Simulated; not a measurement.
# P: the cell at several levels of theory

The task here is to estimate one member of a computed series from the others.

Program: an electronic-structure code. PAW datasets, plane waves, zero pressure. The calculation is spin-unpolarised, and the structure need not be a phase that has been made.

### The system as given

The sheet's in-plane cell has a = 4.383 Å, b = 3.164 Å (γ = 90.0°), and its outermost atoms lie 2.01 Å apart along the normal. Near P stand 3 P at 2.11–2.16 Å.

As a file:

```xyz
4
Lattice="4.3831 0.0000 0.0000 0.0000 3.1643 0.0000 0.0000 0.0000 19.0000" Properties=species:S:1:pos:R:3 pbc="T T F"
P     0.3945    0.0000   10.5049
P     1.7971    1.5822   10.5049
P     2.5860    1.5822    8.4951
P     3.9886    0.0000    8.4951
```
Two periodic directions, a and b.

The first run:

input.yaml

```yaml
crystal:
  lattice:
    - [4.3830517, 0.0, 0.0]
    - [0.0, 3.16434952, 0.0]
    - [0.0, 0.0, 19.0]
  atoms:
    - { symbol: P, position: [0.09, 0.0, 0.5528891989] }
    - { symbol: P, position: [0.41, 0.5, 0.5528891989] }
    - { symbol: P, position: [0.59, 0.5, 0.4471108011] }
    - { symbol: P, position: [0.91, 0.0, 0.4471108011] }
  periodic: [true, true, false]
kpoints:
  mp_grid: { grid: [6, 8, 1] }
hamiltonian:
  xc: pbe
scf:
  occupations: { method: fermi_dirac, width: 0.02 }
relax:
  f_tol: 0.005
  cell: {}
```

Launch:

```console
> dft run input.yaml --threads 4 --pin off --max-ram 5529MiB --backend cpu --events-out ev --progress --plain --runs-dir out
```

Among the steps run: Relaxing with PBE; Relaxing with r2SCAN; Relaxation with PBEsol; Relaxing with LDA; Relaxation with HSE06.

One table of the session follows, with a row left open; its other results are not shown here.

It belongs to the step «The cells side by side». 

| level | a (Å) | b (Å) | area (Å²/atom) |
| --- | --- | --- | --- |
| PBE | 4.627 | 3.304 | 3.822 |
| r2SCAN | ? | ? | ? |
| PBEsol | 4.445 | 3.283 | 3.648 |
| LDA | 4.373 | 3.271 | 3.577 |
| HSE06 | 4.579 | 3.289 | 3.765 |

**Question.** Estimate the row for r2SCAN.

**Answer.** a (Å): 4.627; b (Å): 3.292; area (Å²/atom): 3.808.

In words: The first relaxation changed the area by +10.2 % from the start. The area runs from LDA (least) to PBE (most), a spread of 6.9 %, or 3.4 % in length if all axes shared it alike. The meshes differ: PBE 6×8×1, r2SCAN 6×8×1, PBEsol 6×8×1, LDA 6×8×1, HSE06 4×6×1.

Caveats from the session: Warnings in the runs' records: slab cell height set, xc potential rough in thin density.

Wall-clock times with 4 atoms in the input: PBEsol relaxation, 12 s; LDA relaxation, 13 s; PBE relaxation, 14 s; r2SCAN relaxation, 26 s; HSE06 relaxation, 6.2 min. They ran on 4 threads of Arm Neoverse V2. Each time covers all that its run computed. The hosts were shared, so the times are rough. The program was a development build.
